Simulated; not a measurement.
The numbers come from plane-wave PAW DFT: r2SCAN, no spin polarisation, 500 eV, 3×5×3 (shifted by 0, 0, 0.5 steps) k points, gaussian occupations (width 0.0684 eV). Nothing was relaxed.

Computed maps in the lattice plane spanned by a (left to right, 6.79 Å, 21 points from zero) and b (bottom to top, 3.99 Å, 12 points from zero), 91° apart, at height 0.990 along c. The fields are smooth PAW ones with compensation charges, not the true ones near nuclei.

Valence density. Digits on a logarithmic scale: 0 up to 0.03 e/Å³, each further digit a factor of 1.6, 9 from 1.3 e/Å³ up:
```
999632222223344334799
997432222334443333579
654322223466654322356
333322224799985322233
222322236999997432222
222322236999998432222
223322236999997432222
443322234799985322334
775322123567754323457
998532222344444333589
999632222223444334799
999742222223344434799
```

Question: The cell is CdBr2. Which atoms lie within 0.2 Å of this plane, and where (fractions of a and b)?

Answer: Cd at (1.00, 0.01), Cd at (0.53, 0.50). The whole cell:
```yaml
crystal:
  lattice:
    - [5.90810, 3.34078, 0.09082]
    - [-2.02704, 3.44066, -0.01700]
    - [2.05430, 1.13170, 6.48149]
  atoms:
    - { symbol: Cd, position: [0.99541, 0.01154, 0.99023] }
    - { symbol: Cd, position: [0.52988, 0.49528, 0.99752] }
    - { symbol: Br, position: [0.25563, 0.51825, 0.73347] }
    - { symbol: Br, position: [0.73236, 0.01519, 0.76168] }
    - { symbol: Br, position: [0.24035, 0.00471, 0.26885] }
    - { symbol: Br, position: [0.74320, 0.50838, 0.26506] }
```

Origin: a known structure type with other elements, at an estimated volume, so it need not be a known compound. Caveats: atoms or cell far from equilibrium.

The run behind this (6 atoms in its input) needed 95 s of wall time on one thread (processor not recorded). The program was a development build.
